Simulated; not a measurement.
TiSi₂N₄, TiSi₂P₄, TiSi₂As₄: one prototype (MoSi2N4-type monolayer), with N, P, As on the same site. Each was relaxed with r2SCAN, and the gaps are read on those cells (d direct, i indirect). All cells are spin-unpolarised, without nuclear motion, and some may be hypothetical.

```json
{"compound": "TiSi2P4", "a (Å)": "3.538", "gap, PBE (eV)": "none (overlap 1.00)", "gap, r2SCAN (eV)": "none (overlap 0.99)"}
{"compound": "TiSi2As4", "a (Å)": "3.688", "gap, PBE (eV)": "none (overlap 0.82)", "gap, r2SCAN (eV)": "none (overlap 0.77)"}
```

**Question.** Fill in the row for TiSi₂N₄.

**Answer.**

| compound | a (Å) | gap, PBE (eV) | gap, r2SCAN (eV) |
| --- | --- | --- | --- |
| TiSi₂N₄ | 2.933 | 0.62 i (Γ → M) | 0.93 i (Γ → M) |

Ti has 6 N at 2.03 Å and 6 Ti at 2.93 Å; N has 1 Si at 1.74 Å and 3 Ti at 2.03 Å; Si has 4 N at 1.74–1.76 Å; N has 3 Si at 1.76 Å.

The runs are scalar-relativistic, without spin-orbit coupling.

Where bands overlap the cell is a metal at that level, and these k meshes limit energies, forces and stress.

For some runs the program warns that the potential is rough where the density is thin, which bears on empty states near the vacuum.

Wall-clock times with 7 atoms in the input: PBE band structure (3 runs), 8 to 12 s each; r2SCAN single point (3 runs), 16 to 23 s each; PBE relaxation (3 runs), 32 to 64 s each; r2SCAN relaxation (3 runs), 52 to 93 s each. They ran on 4 threads of various Arm Neoverse and Intel Xeon processors. This isn't a like-for-like benchmark. The hosts were shared, and the program was a development build.
